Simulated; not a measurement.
**CeO (zincblende structure)**

Computed with an electronic-structure code (plane waves, PAW, 420 eV cutoff): PBE, scalar-relativistic, collinear spin, 12×12×12 k-mesh, Gaussian smearing of 0.05 eV. The datasets are the program's generated set soft_2.

```
Ce O
1.0
     0.00000    2.74659    2.74659
     2.74659    0.00000    2.74659
     2.74659    2.74659    0.00000
Ce O
1 1
Direct
  0.00000 0.00000 0.00000
  0.25000 0.25000 0.25000
```

The start was a prototype's sites filled with these elements, not a measured cell.

Magnetic state: ferromagnetic, site spin moments Ce -1.05 μB.

Cell and atoms are those of this level's equilibrium.

Path: Γ–X–U | K–Γ–L–W–X, with Γ = (0.000, 0.000, 0.000), X = (-0.500, -0.500, 0.000), U = (-0.375, -0.375, 0.250), K = (-0.375, 0.000, 0.375), L = (0.000, 0.000, 0.500), W = (-0.500, -0.250, 0.250) in reciprocal vectors of the calculation's cell.

Q: Is it a metal or an insulator, and if it has a gap, where are the band edges on this path?

A: A metal: bands cross the Fermi level.

Levels between -3 and 5 eV from the Fermi level at the path's named points:
```tsv
point	spin	below E_F (eV)	above E_F (eV)
Γ	up	-0.82	0.95 0.95 0.95 1.13 1.13 1.13 1.88 3.24 3.24
Γ	down	-2.33	0.07 0.07 0.07 0.68 0.68 0.68 0.77 2.73 2.73 4.81 4.81 4.81
X	up		0.55 0.56 0.79 0.98 0.98 1.20 1.20 1.53 2.25
X	down	-0.78 -0.40	0.24 0.24 0.34 0.59 0.63 0.63 1.39 4.55
U and K	up		0.54 0.68 0.79 0.94 1.03 1.23 1.31 1.41 2.37 3.78
U and K	down	-0.76 -0.25	0.16 0.29 0.32 0.42 0.67 0.68 1.52 3.14
L	up		0.45 0.81 0.81 0.87 1.14 1.18 1.18 2.41 3.27 3.27 4.68
L	down	-0.89 -0.08	0.24 0.24 0.39 0.39 0.69 1.27 2.68 2.68 3.60
W	up		0.58 0.70 0.79 0.94 1.05 1.19 1.45 1.58 1.72 4.12
W	down	-0.65 -0.21	0.12 0.32 0.33 0.44 0.67 0.81 0.93 3.53 4.75
```

Run time: 35 s on 2 threads of Arm Neoverse V1, on a shared host, peak memory 0.48 GiB.

Spin–orbit coupling, which matters for such heavy elements, is left out. The run wasn't fully tested for a lower electronic state. Site moments are of spin, integrated over atomic spheres.

A lower state of the open shells can't be excluded, and forces and pressures are less sure for it.
